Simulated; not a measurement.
## In4P3N (ordering on zincblende) by several functionals

All numbers come from a plane-wave code. Simulation only: non-magnetic, and no claim that this is the phase found in nature.

The cell is an ordered 8-atom cell of In4P3N on the zincblende lattice (R3m); cell and atoms were relaxed with r2SCAN. Space group R3m (No. 160), trigonal; a = 4.023 Å, c = 39.553 Å in the conventional setting, 23.10 Å³ an atom. Around N lie 4 In at 2.17–2.38 Å; around P lie 4 In at 2.50–2.55 Å; around P lie 4 In at 2.51–2.54 Å; around In lie 3 N at 2.38 Å and 1 P at 2.55 Å; around In lie 4 P at 2.50–2.54 Å; around In lie 4 P at 2.51–2.54 Å; around In lie 1 N at 2.17 Å and 3 P at 2.51 Å.

Relaxed lattice by functional, symmetry kept:
```json
{"functional": "PBE", "k mesh": "8×8×8", "a (Å)": "4.062", "c (Å)": "39.912", "volume (Å³/atom)": "23.76"}
{"functional": "r2SCAN", "k mesh": "6×6×6", "a (Å)": "4.023", "c (Å)": "39.553", "volume (Å³/atom)": "23.10"}
```

Band edges at fixed r2SCAN geometry:
```
  level  k mesh             gap (eV)  kind  edges  least direct gap (eV)        rough cost
    PBE   8×8×8  none (overlap 0.06)     –      –                      –   90 core-seconds
PBE+SOC   8×8×8  none (overlap 0.04)     –      –                      –   11 core-minutes
 r2SCAN   8×8×8  none (overlap 0.03)     –      –                      –  2.3 core-minutes
```
All runs use a smearing of 0.02 eV.
Wave cutoffs: 420 eV, 500 eV (r2SCAN).
Points off the special ones are mesh points or PBE's searched band edges, reused at the other levels.
Costs come from shared machines and give only the order; PBE's includes the band path. The runs had 4 threads of Arm Neoverse V1, with other jobs on the host.

r2SCAN gives no gap: the lowest nominally empty band dips 0.03 eV below the top of the last filled one (its bottom at Γ–S₀ (0.10 of the way from Γ), the top at Γ), so the cell is a metal or semimetal at this level. With PBE+SOC the bands overlap by 0.04 eV (counted from 1, band 72 peaks at Γ–T (0.75 of the way from Γ) and band 73 bottoms out at Γ–S₀ (0.10 of the way from Γ)): no gap.

No level opens a gap, but no hybrid is among them, and semilocal functionals can close a real gap.

Only the levels marked +SOC include spin-orbit coupling.
